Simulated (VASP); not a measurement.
Ni:

```
Ni
1.0
     1.27901    2.21531    0.00000
    -1.27901    2.21531    0.00000
     0.00000    0.00000    4.00548
Ni
2
Direct
  0.33333 0.33334 0.25000
  0.66666 0.66667 0.75000
```

The cell was built by a generator and needn't be a form met in nature.

Base run:

```yaml
Program: VASP 6.6.1
Functional: PBE
Potentials_or_basis: VASP PAW PBE potentials, release 64 (Ni)
Cutoff: 520 eV
k_mesh: 8 × 8 × 5
Occupations: fermi-dirac, width 0.1 eV
Spin: no spin polarisation
```

Its results: band gap on the k mesh none (metal or under the smearing width); pressure -6.7 GPa.

Question: The run is repeated on the same cell with these changes: functional from PBE to RPBE; further incar settings from ALGO = Normal; EDIFF = 1e-06; NBANDS = 17 to ALGO = Fast; EDIFF = 1e-06; NBANDS = 17. What comes out?

Answer: Band gap on the k mesh none (metal or under the smearing width); pressure -1.3 GPa.

Caveats: the run has no spin polarisation; the PAW data sets were made with another functional, which shifts forces and pressure a little (some runs).

Wall times with 2 atoms in the input: PBE single point, 20 s; RPBE single point, 22 s. They ran on one MPI rank of AMD EPYC 7R13 (Zen 3). Launch command: `mpirun -np 1 vasp_std > vasp.out`. Each time covers all that its run computed. The hosts were shared, so the times are rough.
